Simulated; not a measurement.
The calculation used DFT PBE, scalar-relativistic, plane waves, PAW. Settings: cutoff 420 eV, Γ-centred meshes spaced at most about 0.3 Å⁻¹, and about 0.25 Å⁻¹ or finer for metals (2π included), Gaussian smearing. Spin is collinear.

All energies are static (0 K, no zero-point motion).

Two relaxed structures of VTe₄Mo:

A. (parallel moments up to 1.0 μB) Space group P-6m2 (No. 187), hexagonal, a = 3.579 Å, c = 15.063 Å. V has 6 Te at 2.71 Å; Te on its first site is surrounded by 3 V at 2.71 Å; Te on its second site is surrounded by 3 Mo at 2.74 Å; around Mo lie 6 Te at 2.74 Å.

B. (parallel moments up to 0.8 μB) Space group P-3m1 (No. 164), trigonal, a = 3.558 Å, c = 15.297 Å. V has 6 Te at 2.70 Å; Te on its first site has 3 Mo at 2.76 Å; Te on its second site has 3 V at 2.70 Å; around Mo lie 6 Te at 2.76 Å.

Question: Which is lower in energy, and by how much?

Answer: A is lower, by 89 meV/atom. A has V and Mo ordered on 2H molybdenite sites, space group P-6m2 (No. 187), 27.9 Å³/atom and a gap of 0.06 eV on its mesh; B has space group P-3m1 (No. 164), 27.9 Å³/atom and no gap. Both come from invented guesses.

Weakly bound directions are ill-defined at this level, which has no dispersion term (P-6m2, P-3m1), and this can change margins and order among such cells. Spin–orbit coupling, which can matter for Te, is left out. Another magnetic order may lie lower. Cells relaxed within their symmetry can be saddle points.
